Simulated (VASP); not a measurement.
Crystal: LiOsF.

```
Li Os F
1.0
     3.55357    0.00000    0.00000
    -1.77679    3.07748    0.00000
     0.00000    0.00000    3.51066
Li Os F
1 1 1
Direct
  0.00000 0.00000 0.00000
  0.33333 0.66667 0.50000
  0.66667 0.33333 0.50000
```

The cell was built by a generator and needn't be a form met in nature.

```yaml
Program: VASP 6.6.1
Task: relaxation of cell and atoms
Functional: r2SCAN
Potentials_or_basis: VASP PAW PBE potentials, release 64 (Li_sv, Os, F)
Cutoff: 600 eV
k_mesh: 9 × 9 × 8
Occupations: gaussian, width 0.05 eV
Spin: no spin polarisation
```

At the start: pressure 8.7 GPa; volume 12.80 Å³/atom.

Where does the relaxation end?

Over 29 steps the energy falls by 497.9 meV/atom and the volume is 12.23 Å³/atom (-4.4 %); space group P-6m2 (No. 187, to 0.05 Å).

The path:
```
step  energy change (eV)  largest force (eV/Å)  pressure (GPa)  volume (Å³)
   1              0.0000                0.0000            8.73        38.39
   2             -0.1172                0.0000           -3.72        42.36
   3             -0.1223                0.0000           -1.90        41.58
   4             -0.1548                0.0000           -1.77        41.02
   5             -0.2828                0.0000           -0.82        39.28
   6             -0.8829                0.0000            4.12        35.35
   7              7.1744                0.0000          171.61        25.66
   8             -0.9891                0.0000            5.78        34.75
   9             -0.7571                0.0000           40.92        30.48
  10             -1.1555                0.0000           11.03        33.55
  11             -1.1024                0.0000           27.84        31.46
  12             -1.2141                0.0000           16.63        32.70
  13             -1.2105                0.0000           19.53        32.33
  14             -1.2134                0.0000           19.84        32.30
  15             -1.2168                0.0000           20.76        32.23
  16             -1.2233                0.0000           20.43        32.27
  17             -1.2420                0.0000           19.57        32.42
  18             -1.2773                0.0000           17.82        32.70
  19             -1.3390                0.0000           14.47        33.28
  20             -1.4291                0.0000            8.49        34.45
  21             -1.4906                0.0000           -1.24        36.87
  22             -1.4909                0.0000           -0.66        36.70
  23             -1.4908                0.0000           -0.33        36.61
  24             -1.4917                0.0000           -0.22        36.60
  25             -1.4933                0.0000            0.10        36.58
  26             -1.4921                0.0000            0.82        36.53
  27             -1.4936                0.0000            0.30        36.57
  28             -1.4937                0.0000            0.21        36.60
  29             -1.4937                0.0000           -0.10        36.69
```

Final structure:
```
Li Os F
1.0
     4.19361    0.00000    0.00000
    -2.09681    3.63177    0.00000
     0.00000    0.00000    2.40891
Li Os F
1 1 1
Direct
  0.00000 0.00000 0.00000
  0.33333 0.66667 0.50000
  0.66667 0.33333 0.50000
```

Caveat: the cutoff is under 1.25 times the usual one of these potentials, so pressure, stress and relaxed cells hold a basis-set (Pulay) error; the PAW data sets were made with another functional, which shifts forces and pressure a little.

Time and hardware: the r2SCAN cell relaxation behind this (3 atoms in its input) took 22 min (wall time) on one MPI rank of Intel Xeon 6975P-C (Granite Rapids). The command was `mpirun -np 1 vasp_std > vasp.out`. The host was shared with other jobs, which can slow a run.
